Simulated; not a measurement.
## Calculated coordination and 209Bi quadrupole coupling for Bi4Se3 under strain

Cell: an entry of the Crystallography Open Database (COD), relaxed with PBE at fixed cell and then changed (z compressed by 3 %, ions relaxed).

```yaml
crystal:
  lattice:
    - [2.13500, 1.23264, 12.93333]
    - [-2.13500, 1.23264, 12.93333]
    - [0.00000, -2.46529, 12.93333]
  atoms:
    - { symbol: Bi, position: [0.14407, 0.14407, 0.14407] }
    - { symbol: Bi, position: [0.85593, 0.85593, 0.85593] }
    - { symbol: Bi, position: [0.28675, 0.28675, 0.28675] }
    - { symbol: Bi, position: [0.71325, 0.71325, 0.71325] }
    - { symbol: Se, position: [0.41895, 0.41895, 0.41895] }
    - { symbol: Se, position: [0.58105, 0.58105, 0.58105] }
    - { symbol: Se, position: [0.00000, 0.00000, 0.00000] }
```

Sites (sets of like atoms) are named by element and the number of their first atom in this list.

Level of theory: DFT, PBE, plane waves and PAW, scalar-relativistic, 420 eV cutoff, Γ-centred 13×13×13 k-points, Fermi–Dirac smearing 0.05 eV.

Q(209Bi) = -516.0 mb.

(1) Rank these Bi sites by |C_Q|, smallest first.
A. Bi1: 3 Bi at 3.03 Å, 3 Se at 3.35 Å
B. Bi3: 6 Se at 2.89–3.06 Å

Results:

(1) B (65.7 MHz, η = 0.00), A (98.2 MHz, η = 0.00).

An axis of threefold or higher order runs through Bi3 and Bi1, so V_zz lies along it and η is zero.

With no gap above 0.1 eV, as in a metal, the gradients can converge slowly in k. Spin–orbit coupling is left out, which by the program's warning shifts gradients at and beside heavy atoms such as Bi by some per cent, and by up to a factor of two. Newer work puts Q(²⁰⁹Bi) near −420 mb, which would lower these couplings by about a fifth.

Run time: the run behind this (7 atoms in its input) took 4 min of wall time on one thread of Intel Xeon 6975P-C (Granite Rapids), with a peak memory of 2.5 GiB. Launch command: `dft run input.yaml --threads 1 --pin off --max-ram 3072MiB --backend cpu --events-out ev --progress --plain --runs-dir out`. The host was shared, and the program was a development build.
